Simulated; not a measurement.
# Replacing Ge in ThRh2Ge2

Computed with an electronic-structure code (plane waves, PAW, 420 eV cutoff): PBE, scalar-relativistic, spin polarisation where moments were expected, Gaussian smearing of 0.05 eV.

ThRh2Ge2 was relaxed to zero pressure in the ThCr2Si2-type structure.

The structure is tetragonal, space group I4/mmm (No. 139). The conventional cell has a = 4.192 Å, b = 4.192 Å, c = 10.458 Å, α = 90.00°, β = 90.00°, γ = 90.00°. Th (site symmetry 4/mmm) is surrounded by 8 Ge at 3.23 Å and 8 Rh at 3.35 Å. Around Rh (site symmetry -4m2) lie 4 Ge at 2.49 Å. Ge (site symmetry 4mm) is surrounded by 4 Rh at 2.49 Å and 1 Ge at 2.54 Å. Neighbours are those within 15 % of a site's shortest distance, so a longer bond may be listed from one end only.

Results for ThRh2Ge2: a (Å) 4.192, c (Å) 10.458, V (Å³/atom) 18.38, shortest unlike bond (Å) 2.49, gap (eV) metal, B0 (GPa) 148, E_f (eV/atom) -0.86.

Q: All Ge is replaced by Si and the cell relaxed again in the same space group. What comes out?

A: ThRh2Si2: a (Å) 4.116, c (Å) 10.165, V (Å³/atom) 17.22, shortest unlike bond (Å) 2.44, gap (eV) metal, B0 (GPa) 168, E_f (eV/atom) -1.09.

The volume changes by −6.3 %, or −2.1 % in mean length, and the shortest unlike bond by -0.05 Å. The bulk modulus goes from 148.2 to 167.6 GPa, as V^−1.9: with like bonding the larger cell is the softer. The formation energy moves by -0.23 eV/atom, so ThRh2Si2 is the more strongly bound against its own elements.

Spin–orbit coupling is left out, which matters for the heaviest elements here. E_f is the formation energy from the elements run alike, at 0 K, without zero-point energy; it is good to about 0.01 eV/atom as a calculation.

All runs used the PAW datasets of the set soft_2.

Wall time of the runs with 5 atoms in the input, where recorded: PBE fixed-volume relaxation (14 runs), 20 to 33 s each; PBE single point (2 runs), 37 to 47 s each. They ran on 4 threads of Arm Neoverse V1. Launch command: `dft run input.yaml --threads 4 --pin off --max-ram 8192MiB --backend cpu --events-out ev --progress --plain --runs-dir out`. The times give a sense of scale, and aren't a controlled comparison. The hosts were shared, and the program was a development build.
